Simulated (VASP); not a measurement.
# AlP (P6_3/mmc) in VASP: settings compared

Aim: see how the results for AlP move with the level of theory and the settings. Levels: PBE, r2SCAN. Tasks: single point.

Program: VASP 6.6.1. These are calculated values, not measurements. Logs are shortened: lines on timing, memory, paths and dates and some standing lists are left out, and cuts for length are marked.

**1. The structure**

It takes space group P6_3/mmc (No. 194, hexagonal). The conventional cell has a = 4.049 Å, b = 4.049 Å, c = 5.530 Å, α = 90.00°, β = 90.00°, γ = 120.00°. Around Al (site symmetry -6m2) lie 3 P at 2.34 Å. P (site symmetry -6m2) is surrounded by 3 Al at 2.34 Å.

The cell was built by a generator and needn't be a form met in nature.

**2. Single point, PBE**

INCAR

```
PREC = Accurate ; ENCUT = 520
EDIFF = 1E-7 ; ISMEAR = -1
SIGMA = 0.02 ; LREAL = F
LASPH = T ; NELM = 100
ALGO = Fast ; ISIF = 2
LWAVE = F ; LCHARG = T
GGA = PE ; LELF = T
LVHAR = T ; NBANDS = 16
```

KPOINTS

```
Automatic mesh
0
Gamma
  6 6 4
```

POSCAR

```
AlP
1.0
    4.0487832401      0.0000000000      0.0000000000
   -2.0243916201      3.5063491404      0.0000000000
    0.0000000000      0.0000000000      5.5300300993
Al P
2 2
Direct
    0.3333333333      0.6666666667      0.2500000000
    0.6666666667      0.3333333333      0.7500000000
    0.6666666667      0.3333333333      0.2500000000
    0.3333333333      0.6666666667      0.7500000000
```

Potentials or basis: VASP PAW PBE potentials, release 64 (Al, P).

Launch:

```console
$ cat potpaw_PBE.64/Al/POTCAR potpaw_PBE.64/P/POTCAR > POTCAR
$ mpirun -np 1 vasp_std > vasp.out
```

OUTCAR:

```text
PREC = Accurate
   ENCUT = 520
   EDIFF = 1E-7
   ISMEAR = -1
   LREAL = F
   LASPH = T
   NELM = 100
   ISIF = 2
   GGA = PE

 ion  position               nearest neighbor table
   1  0.333  0.667  0.250-   3 2.34   3 2.34   3 2.34   4 2.77   4 2.77
   2  0.667  0.333  0.750-   4 2.34   4 2.34   4 2.34   3 2.77   3 2.77
   3  0.667  0.333  0.250-   1 2.34   1 2.34   1 2.34   2 2.77   2 2.77
   4  0.333  0.667  0.750-   2 2.34   2 2.34   2 2.34   1 2.77   1 2.77

  LATTYP: Found a hexagonal cell.
 ALAT       =     4.0487832401
 C/A-ratio  =     1.3658498792

  Lattice vectors:

 A1 = (   4.0487832401,   0.0000000000,   0.0000000000)
 A2 = (  -2.0243916201,   3.5063491404,   0.0000000000)
 A3 = (   0.0000000000,   0.0000000000,   5.5300300993)

Analysis of symmetry for initial positions (statically):
=====================================================================
 Subroutine PRICEL returns:
 Original cell was already a primitive cell.

 Routine SETGRP: Setting up the symmetry group for a
 hexagonal supercell.

 Subroutine GETGRP returns: Found 24 space group operations
 (whereof 12 operations were pure point group operations)
 out of a pool of 24 trial point group operations.

The static configuration has the point symmetry D_3d.
 The point group associated with its full space group is D_6h.

Analysis of symmetry for dynamics (positions and initial velocities):
=====================================================================
 Subroutine PRICEL returns:
 Original cell was already a primitive cell.

 Routine SETGRP: Setting up the symmetry group for a
 hexagonal supercell.

 Subroutine GETGRP returns: Found 24 space group operations
 (whereof 12 operations were pure point group operations)
 out of a pool of 24 trial point group operations.

The dynamic configuration has the point symmetry D_3d.
 The point group associated with its full space group is D_6h.

 Subroutine INISYM returns: Found 24 space group operations
 (whereof 12 operations are pure point group operations),
 and found     1 'primitive' translations

----------------------------------------------------------------------------------------

                                     Primitive cell

  volume of cell :      78.5068

  direct lattice vectors                    reciprocal lattice vectors
     4.048783240  0.000000000  0.000000000     0.246987784  0.142598464  0.000000000
    -2.024391620  3.506349140  0.000000000     0.000000000  0.285196927  0.000000000
     0.000000000  0.000000000  5.530030099     0.000000000  0.000000000  0.180830842

  length of vectors
     4.048783240  4.048783240  5.530030099     0.285196927  0.285196927  0.180830842

  position of ions in fractional coordinates (direct lattice)
     0.333333333  0.666666667  0.250000000
     0.666666667  0.333333333  0.750000000
     0.666666667  0.333333333  0.250000000
     0.333333333  0.666666667  0.750000000

  ion indices of the primitive-cell ions
   primitive index   ion index
                 1           1
                 2           2
                 3           3
                 4           4

----------------------------------------------------------------------------------------

 KPOINTS: Automatic mesh

Automatic generation of k-mesh.
 Grid dimensions read from file:
 generate k-points for:    6    6    4

 Generating k-lattice:

  Cartesian coordinates                     Fractional coordinates (reciprocal lattice)
     0.041164631  0.023766411  0.000000000     0.166666667 -0.000000000  0.000000000
     0.000000000  0.047532821  0.000000000     0.000000000  0.166666667  0.000000000
     0.000000000  0.000000000  0.045207711     0.000000000  0.000000000  0.250000000

  Length of vectors
     0.047532821  0.047532821  0.045207711

  Shift w.r.t. Gamma in fractional coordinates (k-lattice)
     0.000000000  0.000000000  0.000000000

 Subroutine IBZKPT returns following result:
 ===========================================

 Found     21 irreducible k-points:

 Following reciprocal coordinates:
            Coordinates               Weight
  0.000000  0.000000  0.000000      1.000000
  0.166667 -0.000000  0.000000      6.000000
  0.333333  0.000000  0.000000      6.000000
  0.500000 -0.000000  0.000000      3.000000
  0.166667  0.166667  0.000000      6.000000
  0.333333  0.166667  0.000000     12.000000
[... 13 lines left out ...]
  0.333333  0.166667  0.500000     12.000000
  0.333333  0.333333  0.500000      2.000000
   k-points           NKPTS =     21   k-points in BZ     NKDIM =     21   number of bands    NBANDS=     16
   number of dos      NEDOS =    301   number of ions     NIONS =      4
   total plane-waves  NPLWV =  37800
   dimension x,y,z NGX =    30 NGY =   30 NGZ =   42
   dimension x,y,z NGXF=    60 NGYF=   60 NGZF=   84
   ions per type =               2   2
   NGX,Y,Z   is equivalent  to a cutoff of  12.32, 12.32, 12.63 a.u.
   NGXF,Y,Z  is equivalent  to a cutoff of  24.64, 24.64, 25.25 a.u.
 SYSTEM =  unknown system
   PREC   = accura    normal or accurate (medium, high low for compatibility)
   ISTART =      0    job   : 0-new  1-cont  2-samecut
   ICHARG =      2    charge: 1-file 2-atom 10-const
   ISPIN  =      1    spin polarized calculation?
   LNONCOLLINEAR =      F non collinear calculations
   LSORBIT =      F    spin-orbit coupling
   LASPH  =      T    aspherical Exc in radial PAW
   ENCUT  =  520.0 eV  38.22 Ry    6.18 a.u.   7.53  7.53 10.28*2*pi/ulx,y,z
   NELM   =    100;   NELMIN=  2; NELMDL= -5     # of ELM steps
   EDIFF  = 0.1E-06   stopping-criterion for ELM
   LREAL  =      F    real-space projection
   EDIFFG = 0.1E-05   stopping-criterion for IOM
   NSW    =      0    number of steps for IOM
   IBRION =     -1    ionic relax: 0-MD 1-quasi-New 2-CG
   NFREE  =      0    steps in history (QN), initial steepest desc. (CG)
   ISIF   =      2    stress and relaxation
   ISYM   =      2    0-nonsym 1-usesym 2-fastsym
   POTIM  = 0.5000    time-step for ionic-motion
   TEBEG  =    0.0;   TEEND  =   0.0 temperature during run
   PSTRESS=    0.0 pullay stress
   NELECT =      16.0000    total number of electrons
   NUPDOWN=      -1.0000    fix difference up-down
   EMIN   =  10.00;   EMAX   =-10.00  energy-range for DOS
   EFERMI =   0.00;   METHOD = LEGACY
   ISMEAR =    -1;   SIGMA  =   0.02  broadening in eV -4-tet -1-fermi 0-gaus
   EFERMI_NEDOS =   21; number of points for ismear=-14 and -15
   IALGO  =     68    algorithm
   IMIX   =      4    mixing-type and parameters
     AMIX     =   0.40;   BMIX     =  1.00
     AMIX_MAG =   1.60;   BMIX_MAG =  1.00
  volume/ion in A,a.u.               =      19.63       132.45
  Fermi-wavevector in a.u.,A,eV,Ry     =   0.963413  1.820586 12.628442  0.928164
  Thomas-Fermi vector in A             =   2.092956
   LORBIT       =      0    0 simple, 1 ext, 2 COOP (PROOUT), +10 PAW based schemes
   GGA     = PE    functional components
   LHFCALC =     F    Hartree Fock is set to
   AEXX    =    0.0000 exact exchange contribution
   IVDW    =     0    specifies the selected vdW correction
   LEPSILON=     F    determine dielectric tensor
   LRPA    =     F    only Hartree local field effects (RPA)
 non-spin polarized calculation
 RMM-DIIS sequential band-by-band and
  energy-cutoff  :      520.00
  volume of cell :       78.51
 maximum number of plane-waves:      2131
   NGX = 15   NGY = 15   NGZ = 21

 number of electron      16.0000000 magnetization

 Free energy of the ion-electron system (eV)
  ---------------------------------------------------
  ext. energy  EPLUGINS =         0.00000000
  ---------------------------------------------------
  free energy    TOTEN  =       -19.63554469 eV

  energy without entropy =      -19.63478219  energy(sigma->0) =      -19.63516344

 E-fermi :   5.8994     XC(G=0):  -9.3872

 val. band max:        5.7649719879   @ k =   0.5000  -0.0000   0.0000
 cond. band min:       5.9315320944   @ k =   0.1667  -0.0000   0.0000
 fundamental gap:      0.1665601065
 Fermi energy:         5.8994125251

 k-point     1 :       0.0000    0.0000    0.0000
  band No.  band energies     occupation
      1      -6.7750      2.00000
      2      -4.2259      2.00000
      3       0.1766      2.00000
      4       3.0694      2.00000
      5       3.0694      2.00000
      6       4.6487      2.00000
[... 8 lines left out ...]
     15      11.8084      0.00000
     16      11.8084      0.00000

 k-point     2 :       0.1667   -0.0000    0.0000
  band No.  band energies     occupation
      1      -6.5267      2.00000
      2      -4.1048      2.00000
      3       0.4350      2.00000
      4       1.5660      2.00000
      5       2.7087      2.00000
      6       3.4809      2.00000
[... 8 lines left out ...]
     15      11.2479      0.00000
     16      11.3725      0.00000

 k-point     3 :       0.3333    0.0000    0.0000
  band No.  band energies     occupation
      1      -5.8492      2.00000
      2      -3.9877      2.00000
      3       0.0344      2.00000
      4       1.1608      2.00000
      5       1.7531      2.00000
      6       2.1858      2.00000
[... 8 lines left out ...]
     15      12.7803      0.00000
     16      13.1360      0.00000

 k-point     4 :       0.5000   -0.0000    0.0000
  band No.  band energies     occupation
      1      -5.2393      2.00000
      2      -4.2264      2.00000
      3      -0.3117      2.00000
      4       0.8374      2.00000
      5       1.8575      2.00000
      6       1.9776      2.00000
[... 8 lines left out ...]
     15      13.7984      0.00000
     16      14.0550      0.00000
[... 267 lines left out ...]
 k-point    19 :       0.1667    0.1667    0.5000
  band No.  band energies     occupation
      1      -5.2014      2.00000
      2      -5.2014      2.00000
      3       0.5556      2.00000
      4       0.5556      2.00000
      5       2.7184      2.00000
      6       2.7184      2.00000
[... 8 lines left out ...]
     15      12.5259      0.00000
     16      12.5259      0.00000

 k-point    20 :       0.3333    0.1667    0.5000
  band No.  band energies     occupation
      1      -4.6615      2.00000
      2      -4.6615      2.00000
      3      -0.5734      2.00000
      4      -0.5734      2.00000
      5       2.0600      2.00000
      6       2.0600      2.00000
[... 8 lines left out ...]
     15      12.8059      0.00000
     16      12.8059      0.00000

 k-point    21 :       0.3333    0.3333    0.5000
  band No.  band energies     occupation
      1      -4.4419      2.00000
      2      -4.4419      2.00000
      3      -0.7556      2.00000
      4      -0.7556      2.00000
      5       1.3970      2.00000
      6       1.3970      2.00000
[... 8 lines left out ...]
     15      11.8572      0.00000
     16      11.8572      0.00000

------------------------ aborting loop because EDIFF is reached ----------------------------------------

  FORCE on cell =-STRESS in cart. coord.  units (eV):
  Direction    XX          YY          ZZ          XY          YZ          ZX
  --------------------------------------------------------------------------------------
  -------------------------------------------------------------------------------------
  Total        0.9844387      0.9844387      0.1522548     -0.0000000      0.0000000      0.0000000
  in kB       20.0905621     20.0905621      3.1072363     -0.0000000      0.0000000      0.0000000
  external PRESSURE =      14.4294535 kB  Pullay stress =       0.0000000 kB

 VOLUME and BASIS-vectors are now :
 -----------------------------------------------------------------------------
  energy-cutoff  :      520.00
  volume of cell :       78.51
      direct lattice vectors                 reciprocal lattice vectors
     4.048783240  0.000000000  0.000000000     0.246987784  0.142598464  0.000000000
    -2.024391620  3.506349140  0.000000000     0.000000000  0.285196927  0.000000000
     0.000000000  0.000000000  5.530030099     0.000000000  0.000000000  0.180830842

 POSITION                                       TOTAL-FORCE (eV/Angst)
 -----------------------------------------------------------------------------------
     -0.00000      2.33757      1.38251         0.000000     -0.000000      0.000000
      2.02439      1.16878      4.14752         0.000000      0.000000      0.000000
      2.02439      1.16878      1.38251        -0.000000      0.000000      0.000000
     -0.00000      2.33757      4.14752         0.000000      0.000000      0.000000
 -----------------------------------------------------------------------------------
    total drift:                                0.000000     -0.000000      0.000000

  FREE ENERGIE OF THE ION-ELECTRON SYSTEM (eV)
  ---------------------------------------------------
  free  energy   TOTEN  =       -19.6355446924 eV

  energy  without entropy=      -19.6347821934  energy(sigma->0) =      -19.63516344
```

Run time: 43 s. Hardware: 1 thread of Intel Xeon Platinum 8175M at 2.50GHz (Skylake/Cascade Lake), shared host; peak memory 0.18 GiB.

Results:

```
Free energy            : -19.6355 eV
Pressure               : 1.4 GPa
Band gap on the k mesh : none (metal or under the smearing width)
```

Levels at points of the mesh, in eV from the Fermi level:
| k point | band 6 | band 7 | band 8 | band 9 | band 10 | band 11 |
| --- | --- | --- | --- | --- | --- | --- |
| (0.00, 0.00, 0.00) | -1.25 | -1.25 | -0.64 | 0.72 | 2.55 | 2.63 |
| (0.50, 0.00, 0.00) | -3.92 | -2.45 | -1.82 | -0.13 | 2.87 | 4.35 |
| (0.00, 0.00, 0.50) | -2.14 | -2.14 | -2.14 | 1.16 | 1.16 | 3.13 |
| (0.50, 0.00, 0.50) | -3.09 | -1.24 | -1.24 | 1.66 | 1.66 | 2.60 |

**3. Single point, r2SCAN**

POSCAR is that of step 2.

INCAR.step1

```
SYSTEM = AlP
ALGO     = Normal         ! electronic algorithm
EDIFF    = 1E-4           ! SCF threshold, eV
ENCUT    = 520            ! plane-wave cutoff, eV
GGA      = PE             ! functional
ISMEAR   = -1             ! smearing method
LASPH    = .TRUE.         ! aspherical terms in the spheres
LCHARG   = .FALSE.        ! write CHGCAR
LREAL    = .FALSE.        ! projectors in reciprocal space
LWAVE    = .TRUE.         ! write WAVECAR
NBANDS   = 16             ! bands
NELM     = 100            ! most SCF steps
PREC     = Accurate       ! precision mode
SIGMA    = 0.02           ! smearing width, eV
```

INCAR.step2

```
SYSTEM = AlP
ALGO     = Normal         ! electronic algorithm
EDIFF    = 1E-7           ! SCF threshold, eV
ENCUT    = 520            ! plane-wave cutoff, eV
ISIF     = 2              ! what is computed and relaxed
ISMEAR   = -1             ! smearing method
ISTART   = 1            
LASPH    = .TRUE.         ! aspherical terms in the spheres
LCHARG   = .TRUE.         ! write CHGCAR
LELF     = .TRUE.         ! ELF
LMIXTAU  = .TRUE.       
LREAL    = .FALSE.        ! projectors in reciprocal space
LVHAR    = .TRUE.       
LWAVE    = .FALSE.        ! write WAVECAR
METAGGA  = R2SCAN         ! meta-GGA
NBANDS   = 16             ! bands
NELM     = 100            ! most SCF steps
PREC     = Accurate       ! precision mode
SIGMA    = 0.02           ! smearing width, eV
```

KPOINTS

```
k-points
0
G
  6 6 4
  0 0 0
```

Potentials or basis: VASP PAW PBE potentials, release 64 (Al, P).

Launch:

```console
$ cat potpaw_PBE.64/Al/POTCAR potpaw_PBE.64/P/POTCAR > POTCAR
$ cp INCAR.step1 INCAR
$ mpirun -np 1 vasp_std > vasp.out
$ cp INCAR.step2 INCAR
$ mpirun -np 1 vasp_std > vasp.out
```

It took 2.1 min on 1 thread of Intel Xeon Platinum 8175M at 2.50GHz (Skylake/Cascade Lake), shared host; peak memory 0.19 GiB.

The run converged. Its results:

* Free energy: -33.1381 eV
* Pressure: -0.3 GPa
* Band gap on the k mesh: 0.03 eV, indirect (least direct gap 0.75 eV)

Stress tensor (GPa, compression positive):
```
-0.36  0.00  0.00
 0.00 -0.36  0.00
 0.00  0.00 -0.23
```

Levels at points of the mesh, in eV from the valence-band top:
| k point | band 4 | band 5 | band 6 | band 7 | band 8 | band 9 | band 10 | band 11 | band 12 | band 13 |
| --- | --- | --- | --- | --- | --- | --- | --- | --- | --- | --- |
| (0.00, 0.00, 0.00) | -3.07 | -3.07 | -1.41 | -1.41 | -0.37 | 0.73 | 2.88 | 2.88 | 3.13 | 4.92 |
| (0.50, 0.00, 0.00) | -5.27 | -4.29 | -4.19 | -2.61 | -1.99 | 0.03 | 3.21 | 4.61 | 4.92 | 7.23 |
| (0.00, 0.00, 0.50) | -2.92 | -2.34 | -2.34 | -2.34 | -2.34 | 1.48 | 1.48 | 3.38 | 3.38 | 3.38 |
| (0.50, 0.00, 0.50) | -7.01 | -3.32 | -3.32 | -1.34 | -1.34 | 1.89 | 1.89 | 2.85 | 2.85 | 7.88 |

Caveat: the PAW data sets were made with another functional, which shifts forces and pressure a little.
